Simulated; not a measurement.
# LaOF (PbFCl-type structure)

Level of theory: DFT, PBE, scalar-relativistic, no spin polarisation; plane waves to 420 eV with PAW datasets, Γ-centred 8×8×4 mesh, 0.05 eV Gaussian smearing; PAW files: the program's generated set soft_2.

```
CELL_PARAMETERS angstrom
4.03967 0.00000 0.00000
0.00000 4.03967 0.00000
0.00000 0.00000 6.02154
ATOMIC_POSITIONS crystal
La 0.50000 0.00000 0.20511
La 0.00000 0.50000 0.79489
O 0.00000 0.00000 0.00000
O 0.50000 0.50000 0.00000
F 0.50000 0.00000 0.60819
F 0.00000 0.50000 0.39181
```

The Crystallography Open Database holds a cell of this formula and space group, from which this one stands far in volume, proportions or bonds. The database's entry of this formula in the relaxed cell's space group, P4/nmm, has axes of 4.085 × 4.085 × 5.830 Å and 16.21 Å³/atom (2015), the relaxed one 4.040 × 4.040 × 6.022 Å and 16.38.

Cell and atoms are those of this level's equilibrium.

Path: Γ–X–M–Γ–Z–R–A–Z | X–R | M–A, with Γ = (0.000, 0.000, 0.000), X = (0.000, 0.500, 0.000), M = (0.500, 0.500, 0.000), Z = (0.000, 0.000, 0.500), R = (0.000, 0.500, 0.500), A = (0.500, 0.500, 0.500) in reciprocal vectors of the calculation's cell.

Is it a metal or an insulator, and if it has a gap, where are the band edges on this path?

An insulator with a gap of 4.40 eV on the path, the valence band topping between A and Z and the conduction band bottoming at Γ; the smallest direct gap is 4.70 eV.

Levels between -3 and 5 eV from the Fermi level at the path's named points:
| point | below E_F (eV) | above E_F (eV) |
| --- | --- | --- |
| Γ | -2.50 -2.50 | 2.21 2.34 2.85 2.96 3.10 3.10 3.16 3.22 3.22 3.23 3.23 3.26 3.42 3.42 4.01 4.09 4.63 4.99 |
| X | -2.69 -2.69 | 2.89 2.89 2.99 2.99 3.12 3.12 3.19 3.19 3.23 3.23 3.29 3.29 3.48 3.48 3.81 3.81 |
| M | -2.78 -2.78 -2.44 -2.44 | 2.81 2.81 2.88 2.88 3.11 3.11 3.14 3.14 3.19 3.19 3.46 3.46 3.46 3.46 4.35 4.35 4.49 4.49 |
| Z | -2.38 -2.38 | 2.58 2.72 2.80 2.87 2.94 3.12 3.12 3.13 3.13 3.17 3.27 3.27 3.41 3.41 4.34 4.66 4.73 |
| R | -2.66 -2.66 | 2.91 2.91 3.01 3.01 3.11 3.11 3.19 3.19 3.20 3.20 3.31 3.31 3.45 3.45 4.05 4.05 |
| A | -2.78 -2.78 -2.51 -2.51 | 2.87 2.87 2.92 2.92 3.03 3.03 3.12 3.12 3.25 3.25 3.44 3.44 3.47 3.47 4.61 4.61 4.69 4.69 |

Formal charges La³⁺, O²⁻, F⁻ balance and leave closed shells on every ion, so a band insulator is expected, and the gap is 4.40 eV.

Within 0.6 eV of the edges the projected states are 83 % O 2p at the top of the valence band and 77 % La 4f at the bottom of the conduction band. The gap runs from the anion's p states to empty La levels; semilocal functionals put empty 4f levels too low, so in the real crystal the edge is more likely La 5d.

Kohn–Sham gaps of semilocal functionals lie under measured ones, often by a third or more. These numbers lack spin–orbit coupling.

Timing: the PBE single point behind this (6 atoms in its input) needed 31 s of wall time on 4 threads of Arm Neoverse N1, with a peak memory of 0.62 GiB. Launch command: `dft run input.yaml --threads 4 --pin off --max-ram 8192MiB --backend cpu --events-out ev --progress --plain --runs-dir out`. The host was shared, so the time is rough. The program was a development build.
